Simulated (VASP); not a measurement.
Here is a VASP 6.6.1 calculation.

POSCAR

```
CuF2
1.0
    4.9262653100      0.0000000000      0.0000000000
    0.0000000000      4.9262653100      0.0000000000
    0.0000000000      0.0000000000      3.3637663000
Cu F
2 4
Direct
    0.0000000000      0.0000000000      0.0000000000
    0.5000000000      0.5000000000      0.5000000000
    0.3020000000      0.3020000000      0.0000000000
    0.1980000000      0.8020000000      0.5000000000
    0.6980000000      0.6980000000      0.0000000000
    0.8020000000      0.1980000000      0.5000000000
```

The input INCAR.step1:

```
SYSTEM = CuF2
  PREC = Accurate
  ENCUT = 520
  ISMEAR = -1
  SIGMA = 0.0419
  LREAL = .FALSE.
  LASPH = .TRUE.
  NELM = 100
  NBANDS = 34
  GGA = PE
  ALGO = Normal
  EDIFF = 1E-4
  LWAVE = .TRUE.
  LCHARG = .FALSE.
```

INCAR.step2

```
SYSTEM = CuF2
  PREC = Accurate
  ENCUT = 520
  EDIFF = 1E-6
  ISMEAR = -1
  SIGMA = 0.0419
  LREAL = .FALSE.
  LASPH = .TRUE.
  NELM = 100
  ALGO = Normal
  ISIF = 2
  LWAVE = .FALSE.
  LCHARG = .TRUE.
  METAGGA = R2SCAN
  LMIXTAU = .TRUE.
  LELF = .TRUE.
  LVHAR = .TRUE.
  NBANDS = 34
  ISTART = 1
```

File KPOINTS:

```
Automatic mesh
0
G
  4 4 5
  0 0 0
```

Potentials or basis: VASP PAW PBE potentials, release 64 (Cu, F).

Launch:

```bash
$ cat potpaw_PBE.64/Cu/POTCAR potpaw_PBE.64/F/POTCAR > POTCAR
$ cp INCAR.step1 INCAR
$ mpirun -np 1 vasp_std > vasp.out
$ cp INCAR.step2 INCAR
$ mpirun -np 1 vasp_std > vasp.out
```

**Question.** Predict the pressure.

**Answer.** -16.1 GPa.

**Question.** What does it give for the band gap on the k mesh?

**Answer.** None (metal or under the smearing width).

Forces in eV/Å, atoms in the order of the input:
```
Cu   0.000  0.000  0.000
Cu   0.000  0.000  0.000
F   -0.055 -0.055  0.000
F    0.055 -0.055  0.000
F    0.055  0.055  0.000
F   -0.055  0.055  0.000
```

Caveat: the k mesh is coarse (spacing up to 0.37 Å⁻¹), so the values aren't converged; so large a pressure means that the cell lies far from this level's equilibrium, or that cutoff or potentials fall short; the potentials were made for another functional, which shifts forces and pressure; the run has no spin polarisation; semilocal functionals often make such compounds metallic where correlation or magnetic order opens a gap, which also shifts bond lengths. With open d or f shells a metallic result of r2SCAN can be an artefact of self-interaction; +U or a hybrid may open a gap.

Cost: the r2SCAN single point behind this (6 atoms in its input) took 2.4 min of wall time on one MPI rank of Intel Xeon Platinum 8488C (Sapphire Rapids). The host was shared with other jobs, which can slow a run.
